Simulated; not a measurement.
Input

```yaml
crystal:
  lattice:
    - [-2.6921559921, 2.6911521658, 1.1506518785]
    - [2.6911521658, -2.6921559921, 1.1506518785]
    - [1.4368911348, 1.4368911348, -1.1524903882]
  atoms:
    - { symbol: Fe, position: [0.9999810409, 1.89591e-05, 1.0] }
    - { symbol: Fe, position: [0.7500189591, 0.2499810409, 0.5] }
hamiltonian:
  xc: r2scan
  pseudopotentials:
    kind: paw
    paw:
      Fe: "pseudopotentials/Fe.paw"
basis:
  ecutwfc: 500
  fft_grid_basis: typed
kpoints:
  mp_grid: { grid: [17, 17, 17], shift: [0, 0, 0] }
magnetization:
  spin_polarized: false
scf:
  occupations: { method: fermi_dirac, width: 0.1 }
  lower_state_search: "off"
output:
  stress: true
  write_density: true
  write_potential: true
  elf: true
  volumetric_format: npy
```

Output

```
Engine: dft, x86_64-unknown-linux-gnu
Pseudopotentials: kind: paw
Pseudopotential: Fe, paw, valence charge 16, recommended cutoff 500 eV (meta_gga) 
Functional definition: r2SCAN
  parameter k0 = 0.174
  parameter k1 = 0.065
  parameter a1 = 4.9479
  exchange = r2scan_x(k0 = k0, k1 = k1, a1 = a1)
  correlation = r2scan_c
Crystal: 2 atoms, lattice volume = 17.795 Å³
Basis set: ecut = 500 eV, 459 PW (Γ), exchange–correlation on 120×120×72 points (64 copies of the dense FFT grid, shifted against one another)
Bands: 20, of which v1, the nominal top of the filled ones, is band 16 counted from 1 (15 counted from 0)
Symmetry: 4 space group operations
Space group: C2/c (ITA 15), of the structure as read, at distance tolerance 2.6e-5 Å
k-points: 1305 of 4913
Non-local potential: Fe, projectors of the file, l = 0: 3, l = 1: 2, l = 2: 3, l = 3: 1
PAW form: soft (Blöchl's): semilocal exchange-correlation on the pseudo side does not see the compensation charge
PAW frozen core: Fe, regenerated for the run's functional (the file was generated under x = pbe(κ = 0.804, μ = 0.2195149727645171), c = pbe(β = 0.06672455060314922))
PAW one-centre angular grid: Fe, 590 points (default); XC on 160 Gauss nodes
Initial density: superposition of atomic densities (neutral atoms: chi_scale 0, normalization atom), corrected by the library's trained network
Initial wavefunctions: pseudopotential atomic-orbital guess
Functional: x = r2scan, c = r2scan; τ floored in thin density (d = 2e-4 eV/Å³)
SCF iter   1: F=-8969.682934 eV  HF=-8969.566300 eV  |F-HF|=1.17e-1  |Δ(HF+E_count)|=         —  Δρ=1.22e-2  dr2=1.11e-2  dr2_τ=1.67e-1  ethr=1.77e-3  ⟨swp⟩=5.0  Hψ=109708  notcnv=0
SCF iter   2: F=-8969.698737 eV  HF=-8969.705448 eV  |F-HF|=6.71e-3  |Δ(HF+E_count)|=   1.39e-1  Δρ=1.10e-2  dr2=1.04e-2  dr2_τ=2.86e-4  ethr=3.47e-5  ⟨swp⟩=2.1  Hψ=68160  notcnv=0
SCF iter   3: F=-8969.703990 eV  HF=-8969.703761 eV  |F-HF|=2.28e-4  |Δ(HF+E_count)|=   1.69e-3  Δρ=2.90e-3  dr2=2.54e-4  dr2_τ=5.85e-5  ethr=3.26e-5  ⟨swp⟩=2.0  Hψ=46247  notcnv=0
SCF iter   4: F=-8969.704083 eV  HF=-8969.704141 eV  |F-HF|=5.75e-5  |Δ(HF+E_count)|=   3.79e-4  Δρ=1.17e-3  dr2=1.14e-4  dr2_τ=2.93e-6  ethr=7.93e-7  ⟨swp⟩=2.1  Hψ=51748  notcnv=0
SCF iter   5: F=-8969.704149 eV  HF=-8969.704147 eV  |F-HF|=1.69e-6  |Δ(HF+E_count)|=   6.68e-6  Δρ=2.93e-4  dr2=4.75e-6  dr2_τ=1.63e-7  ethr=3.55e-7  ⟨swp⟩=2.1  Hψ=43790  notcnv=0
SCF iter   6: F=-8969.704146 eV  HF=-8969.704149 eV  |F-HF|=2.56e-6  |Δ(HF+E_count)|=   1.56e-6  Δρ=1.78e-4  dr2=3.18e-6  dr2_τ=2.58e-8  ethr=1.48e-8  ⟨swp⟩=2.0  Hψ=47373  notcnv=0
SCF iter   7: F=-8969.704148 eV  HF=-8969.704148 eV  |F-HF|=3.48e-7  |Δ(HF+E_count)|=   6.00e-7  Δρ=6.49e-5  dr2=4.38e-7  dr2_τ=1.06e-8  ethr=9.93e-9  ⟨swp⟩=2.6  Hψ=36475  notcnv=0
SCF iter   8: F=-8969.704148 eV  HF=-8969.704148 eV  |F-HF|=5.35e-9  |Δ(HF+E_count)|=   9.12e-8  Δρ=8.79e-6  dr2=8.76e-9  dr2_τ=4.77e-10  ethr=3.13e-10  ⟨swp⟩=10.3  Hψ=208532  notcnv=0
SCF 1 converged in 8 iterations: F = -8969.704148 eV  dr2 = 8.76e-9
SCF converged after 8 iterations
Free energy (F): -8969.704148 eV
Harris-Foulkes:  -8969.704148 eV  (|F-HF|=5.35e-9)
Internal energy: -8969.604357 eV  (E = F + TS)
E sigma→0 (E₀):  -8969.654253 eV
Entropy (-TS):   -0.099791 eV (-49.896 meV/atom)
Fermi energy:    24.579310 eV
--- Per-component energies (eV) ---
  E_band       = -287.429549
  E_kinetic    = 723.086933
  E_local      = -3529.676682  (includes V_loc(G=0)·N_el)
  E_nonlocal   = 431.755499
  E_hartree    = 1521.566281
  E_xc         = -233.152777
  E_vxc        = -346.717443  (∫ρ·V_xc dr)
  E_paw        = -2751.422208  (= ΣΔE_a)
  E_vpaw       = -634.164556  (= ΣTr[D̂ρ^β])
  E_aug_tail   = 0.000492  (compensation charges beyond the density's cutoff)
  E_vtau       = 25.160529  (kinetic-family band-sum trace: ∫τ·v_τ [+ j·A + Jᵃ·Aᵃ] dr)
  E_ewald      = -5131.182947
  E_core_change = -0.578950  (= ΣΔE_core)
  E_smearing   = -0.099791  (= −TS)
  E_closure    = 0.000000  (closes the sum)
  Σ components = -8969.704148   (vs F -8969.704148, Δ=0.00e0)
--- Stress (GPa, compression-positive) ---
       52.534559      -0.997813       0.253778
       -0.997813      52.534559       0.253778
        0.253778       0.253778      49.884407
  P = ⅓ Tr σ = 51.6512 GPa (516.512 kbar)
--- Band table (eV; the first three rows and the last of 1305) ---
  k-point 0: bands = ["-66.1312", "-65.8912", "-31.3160", "-30.3977", "-30.2827", "-30.2744", "-30.2070", "-30.1884", "14.2847", "18.6512", "21.8856", "22.3819", "22.9778", "22.9904", "23.3244", "23.4017", "24.5210", "24.6523", "24.7348", "25.9230"]
  k-point 1: bands = ["-66.1246", "-65.8887", "-31.3036", "-30.4214", "-30.2948", "-30.2793", "-30.2348", "-30.1877", "14.4380", "18.7696", "21.8674", "22.2727", "23.0615", "23.0736", "23.2489", "23.3814", "23.9031", "24.6592", "24.7510", "26.6798"]
  k-point 2: bands = ["-66.1055", "-65.8819", "-31.2672", "-30.4889", "-30.3264", "-30.3141", "-30.2932", "-30.1899", "14.8870", "19.1075", "21.7776", "21.9772", "22.9907", "23.0177", "23.3297", "23.3319", "23.3916", "24.6700", "24.7849", "27.9825"]
  k-point 1304: bands = ["-65.8782", "-65.8761", "-31.2385", "-31.2353", "-30.4576", "-30.4459", "-30.4308", "-30.4268", "18.4187", "18.4401", "20.4454", "20.4533", "24.1237", "24.1321", "25.3897", "25.7209", "25.8945", "25.9191", "26.1828", "26.6541"]
```

Launched by

```sh
dft run input.yaml --threads 1 --pin off --max-ram 3584MiB --backend cpu --events-out ev --progress --plain --runs-dir out
```

On 1 thread of Intel(R) Xeon(R) Platinum 8259CL CPU @ 2.50GHz (Skylake/Cascade Lake) (shared host) this took about 120 s of wall time and 120 s of CPU time.
